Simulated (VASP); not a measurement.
Crystal: Ga2PN.

```xyz
16
Lattice="-2.4897 -4.9793 -2.4897 -4.9793 2.4897 2.4897 0.0000 4.9793 -4.9793" Properties=species:S:1:pos:R:3 pbc="T T T"
Ga   -2.4897    2.4897   -4.9793
Ga   -2.4897    0.0000   -2.4897
Ga    0.0000    2.4897   -2.4897
Ga    0.0000    0.0000    0.0000
Ga   -4.9793    2.4897   -2.4897
Ga   -2.4897    4.9793   -2.4897
Ga   -4.9793    0.0000    0.0000
Ga   -2.4897    2.4897    0.0000
N    -3.7345    1.2448   -6.2241
N    -3.7345   -1.2448   -3.7345
N    -1.2448    1.2448   -3.7345
N    -1.2448   -1.2448   -1.2448
P    -6.2241    1.2448   -3.7345
P    -3.7345    3.7345   -3.7345
P    -6.2241   -1.2448   -1.2448
P    -3.7345    1.2448   -1.2448
```

The cell comes from a database or a generator and needn't be the stable form of this composition.

```yaml
Program: VASP 6.6.1
Task: relaxation of cell and atoms
Functional: PBEsol
Potentials_or_basis: VASP PAW PBE potentials, release 64 (Ga_d, N, P)
Cutoff: 600 eV
k_mesh: 2 × 2 × 2
Occupations: gaussian, width 0.02 eV
Spin: no spin polarisation
```

At the start: pressure 4.9 GPa; volume 15.43 Å³/atom.

Q: How do energy, volume and symmetry change on relaxing?

A: Over 26 steps the energy falls by 287.8 meV/atom and the volume is 15.24 Å³/atom (-1.3 %); space group Cm (No. 8, to 0.05 Å).

The path:
```
step  energy change (eV)  largest force (eV/Å)  pressure (GPa)  volume (Å³)
   1              0.0000                4.4418            4.91       246.91
   2             -3.5467                1.1546           -7.18       264.19
   3             -3.5520                1.0478           -7.49       264.87
   4             -4.3215                1.3126            2.48       240.29
   5             -4.3553                1.1248            0.48       244.14
   6             -4.5417                0.4201            0.91       242.39
   7             -4.5436                0.4310            0.98       242.19
   8             -4.5803                0.2977           -0.62       245.07
   9             -4.5807                0.2673           -0.45       244.79
  10             -4.5946                0.1522           -0.04       243.93
  11             -4.5976                0.1311            0.32       243.28
  12             -4.6033                0.0713           -0.04       243.88
  13             -4.6033                0.0704           -0.01       243.84
  14             -4.6047                0.0250           -0.06       243.89
  15             -4.6047                0.0272           -0.06       243.90
  16             -4.6049                0.0181            0.06       243.69
  17             -4.6049                0.0184            0.07       243.69
  18             -4.6051                0.0231           -0.01       243.80
  19             -4.6052                0.0340           -0.06       243.91
  20             -4.6053                0.0236           -0.03       243.88
  21             -4.6054                0.0163           -0.02       243.85
  22             -4.6055                0.0086            0.00       243.81
  23             -4.6056                0.0070            0.00       243.79
  24             -4.6056                0.0070           -0.01       243.79
  25             -4.6056                0.0094            0.00       243.78
  26             -4.6056                0.0027            0.00       243.78
```

Final structure:
```xyz
16
Lattice="-2.4270 -4.9648 -2.4643 -4.9437 2.5073 2.5045 0.0013 4.9916 -4.9833" Properties=species:S:1:pos:R:3 pbc="T T T"
Ga   -2.3736    2.3669   -5.1117
Ga   -2.3743   -0.1289   -2.6200
Ga   -0.2839    2.4458   -2.5388
Ga   -0.2845   -0.0500   -0.0472
Ga   -5.0450    2.6946   -2.2931
Ga   -4.5871    0.0710   -4.9122
Ga   -5.0456    0.1988    0.1985
Ga   -4.5878   -2.4248   -2.4206
N    -3.5554    1.2597   -6.2182
N    -3.5561   -1.2361   -3.7265
N    -1.3437    1.2532   -3.7327
N    -1.3444   -1.2426   -1.2410
P    -6.1906    1.2721   -3.7074
P    -3.6015    3.7692   -3.7127
P    -6.1912   -1.2237   -1.2158
P    -3.6021    1.2734   -1.2210
```

Caveat: the k mesh is coarse (spacing up to 0.55 Å⁻¹), so the values aren't converged; the PAW data sets were made with another functional, which shifts forces and pressure a little.

Run time: the PBEsol cell relaxation behind this (16 atoms in its input) took 12 min of wall time on 8 MPI ranks of Intel Xeon Platinum 8488C (Sapphire Rapids). The command was `mpirun -np 8 vasp_std > vasp.out`. The host was shared with other jobs, which can slow a run.
